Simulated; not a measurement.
Single points with r2SCAN, PAW, spin-restricted, at the geometries given.

Problem. Which of them gave these results: no gap, pressure 2.3 GPa, largest force 1.14 eV/Å?
A.
Ag3Sb (500 eV, 3×4×4 mesh on the cell that ran, as a rule the primitive one, fermi-dirac 0.1 eV)
```cif
data_structure
_symmetry_space_group_name_H-M 'P 1'
_symmetry_Int_Tables_number 1
_cell_length_a 6.0933
_cell_length_b 4.9539
_cell_length_c 5.2567
_cell_angle_alpha 91.819
_cell_angle_beta 91.059
_cell_angle_gamma 87.728
_cell_volume 158.45
loop_
_atom_site_label
_atom_site_type_symbol
_atom_site_fract_x
_atom_site_fract_y
_atom_site_fract_z
_atom_site_occupancy
Ag1 Ag 0.25454 0.97374 0.84012 1
Ag2 Ag 0.71705 0.99594 0.85960 1
Ag3 Ag 0.73608 0.49391 0.18382 1
Ag4 Ag 0.22824 0.51724 0.16157 1
Ag5 Ag 0.96262 0.96182 0.33123 1
Sb1 Sb 0.53319 0.46664 0.66525 1
Sb2 Sb 0.01102 0.47740 0.61328 1
Ag6 Ag 0.48653 0.97549 0.30584 1
```
B.
YTl (500 eV, 9×9×9 mesh on the cell that ran, as a rule the primitive one, fermi-dirac 0.1 eV)
```
Y Tl
1.0
     0.00000    3.11603    3.11603
     3.11603    0.00000    3.11603
     3.11603    3.11603    0.00000
Y Tl
1 1
Direct
  0.00000 0.00000 0.00000
  0.50000 0.50000 0.50000
```
C.
Ge2Cl (500 eV, 9×9×9 mesh on the cell that ran, as a rule the primitive one, fermi-dirac 0.1 eV)
```
Ge Cl
1.0
     0.00000    3.16168    3.16168
     3.16168    0.00000    3.16168
     3.16168    3.16168    0.00000
Ge Cl
2 1
Direct
  0.25000 0.25000 0.25000
  0.75000 0.75000 0.75000
  0.00000 0.00000 0.00000
```

Solution. A. The others gave Ge2Cl: no gap, 5.9 GPa; YTl: no gap, 0.3 GPa.

Origins: Ge2Cl, a known structure type with other elements, at an estimated volume; Ag3Sb, a cell with a point defect; YTl, a known structure type with other elements, at an estimated volume. Caveats for one or more cells: many states at the Fermi level without spin polarisation, so a magnetic state may lie lower; the k mesh is coarse if the cell is a metal.

Time and hardware: 3 timed runs behind this (inputs of 2 to 8 atoms) took 20 to 93 s of wall time each, on 1 to 2 threads (processor not recorded). The program was a development build.
